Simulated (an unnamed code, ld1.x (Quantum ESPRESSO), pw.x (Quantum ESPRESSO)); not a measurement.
# Equation-of-state test of one TM potential (Hf (Z = 72))

```
Element                 : hafnium (Hf)
Generator               : ld1.x (Quantum ESPRESSO) 7.5
Type                    : norm-conserving Troullier–Martins (Kleinman–Bylander form)
Functional              : PBE
Relativity              : scalar-relativistic
Frozen core             : [Xe] 4f14
Valence charge          : 4
Reference configuration : 5d2 6s2 6p0
Partial waves           : 6s (bound): rc 2.95 bohr; 6p (bound, empty): rc 3.45 bohr; 5d (bound): rc 2.65 bohr
Local potential         : all-electron potential smoothed inside 2.55 bohr (lloc = -1)
Core correction         : Bessel-smoothed model core inside 2.50 bohr
```

Atomic tests: cutoffs needed: 21 Ry and 25 Ry (the cutoffs (Ry, on a coarse ladder) from which the occupation-weighted sum of valence levels, in a spherical-Bessel basis at the reference potential, stays within 10 and 1 mRy of its value at 400 Ry); ghost test: ghost state, extra bound levels that the all-electron valence spectrum of the same l lacks: s at -2.08 eV; a true bound ghost makes a file unfit for plane-wave use (spherical-Bessel basis up to 400 Ry, 20 bohr box); configuration tests: 1 of 7 tests not solved or not reliable.

Crystal test: fcc Hf in pw.x 7.5, no spin, 13³ k-points, Fermi–Dirac smearing 0.01 Ry, cutoffs 50/200 Ry. The reference is all-electron LAPW (unnamed code) with the same functional, mesh and smearing; V0 and B0 come from Birch–Murnaghan fits to the pressures at five volumes. Errors are pseudo minus all-electron; Δ is the rms difference of the E(V) curves that follow from these fits, minima aligned, over ±6 % about the mean V0. Mesh and smearing are coarse, so the numbers serve the comparison and aren't converged zero-temperature values; the lattice is a test structure that the element need not adopt.

All-electron: a0 = 4.490 Å (V0 = 22.63 Å³/atom), B0 = 101.6 GPa.

Task: How far does the potential miss the all-electron equation of state?

Result: mean pressure error (GPa): -3.62; a0 (Å): 4.436; a0 error (%): -1.20; B0 error (%): +4.9; Δ (meV/atom): 18.2. The largest radius (3.45 bohr) exceeds half the bond length (3.00 bohr), so the spheres overlap, which is one possible source of error among others. This is a poor potential for the solid. Note: ghost state, extra bound levels that the all-electron valence spectrum of the same l lacks: s at -2.08 eV. A true bound ghost makes a file unfit for plane-wave use. Atomic configuration tests: 1 of 7 tests not solved or not reliable. The logarithmic derivative shows an extra or strongly shifted pseudo pole above the reference energy (s near -0.15 Ry, p near 1.88 Ry).

```csv
V (Å³/atom),P all-electron (GPa),P pseudo (GPa)
21.547,5.40,1.40
22.114,2.43,-1.37
22.681,-0.23,-3.84
23.248,-2.62,-6.05
23.815,-4.76,-8.03
```

Task: At the middle volume, how do free energy and pressure move when the wave cutoff is lowered (ecutrho kept at four times it)?

Result:

```csv
cutoff (Ry),shift of F (meV/atom),shift of P (GPa)
22,+27.9,-1.42
30,+0.9,-0.00
40,+0.4,-0.01
```

Input at the middle volume:

```
&control
  calculation='scf', prefix='x', pseudo_dir='./', outdir='./tmp', tstress=.true., disk_io='none'
/
&system
  ibrav=0, nat=1, ntyp=1, ecutwfc=50, ecutrho=200, nbnd=9,
  occupations='smearing', smearing='fd', degauss=0.01
/
&electrons
  conv_thr=1e-09, mixing_beta=0.4, electron_maxstep=70
/
ATOMIC_SPECIES
Hf 1.0 Hf.UPF
CELL_PARAMETERS angstrom
  0.00000000 2.24669474 2.24669474
  2.24669474 0.00000000 2.24669474
  2.24669474 2.24669474 0.00000000
ATOMIC_POSITIONS crystal
Hf 0.0000 0.0000 0.0000
K_POINTS automatic
13 13 13 0 0 0
```

```bash
pw.x < Hf.scf.in > Hf.scf.out
```

Lines of the output:

```
Message from routine setup:
     using ibrav=0 with symmetry is DISCOURAGED, use correct ibrav instead
     lattice parameter (alat)  =       6.0042  a.u.
     unit-cell volume          =     153.0590 (a.u.)^3
     number of electrons       =         4.00
     number of Kohn-Sham states=            9
     kinetic-energy cutoff     =      50.0000  Ry
     charge density cutoff     =     200.0000  Ry
     scf convergence threshold =      1.0E-09
     Exchange-correlation= PBE
     number of k points=    84  Fermi-Dirac smearing, width (Ry)=  0.0100
     iteration #  1     ecut=    50.00 Ry     beta= 0.40
     total energy              =     -11.09587653 Ry
     estimated scf accuracy    <       0.02363317 Ry
     iteration #  2     ecut=    50.00 Ry     beta= 0.40
     total energy              =     -11.09369317 Ry
     estimated scf accuracy    <       0.00550306 Ry
     iteration #  3     ecut=    50.00 Ry     beta= 0.40
     total energy              =     -11.09445182 Ry
     estimated scf accuracy    <       0.00004952 Ry
     iteration #  4     ecut=    50.00 Ry     beta= 0.40
     total energy              =     -11.09445635 Ry
     estimated scf accuracy    <       0.00001655 Ry
     iteration #  5     ecut=    50.00 Ry     beta= 0.40
     total energy              =     -11.09445860 Ry
     estimated scf accuracy    <       0.00000107 Ry
     iteration #  6     ecut=    50.00 Ry     beta= 0.40
     total energy              =     -11.09445877 Ry
     estimated scf accuracy    <          5.2E-09 Ry
     iteration #  7     ecut=    50.00 Ry     beta= 0.40
     the Fermi energy is     8.5745 ev
!    total energy              =     -11.09445877 Ry
     estimated scf accuracy    <          4.5E-11 Ry
     smearing contrib. (-TS)   =      -0.00661612 Ry
     The total energy is F=E-TS. E is the sum of the following terms:
     one-electron contribution =       5.19907453 Ry
     hartree contribution      =       0.00765686 Ry
     xc contribution           =      -7.65537799 Ry
     ewald contribution        =      -8.63919605 Ry
     convergence has been achieved in   7 iterations
          total   stress  (Ry/bohr**3)                   (kbar)     P=      -38.42
     Message from routine punch:
     Nothing written, as per user request (disk_io='none')
```

The run at the middle volume (84 k-points, 7 iterations) took about 6 s on one core of a shared host (AMD EPYC 9R14, 96 threads, 370 GiB, load 49).
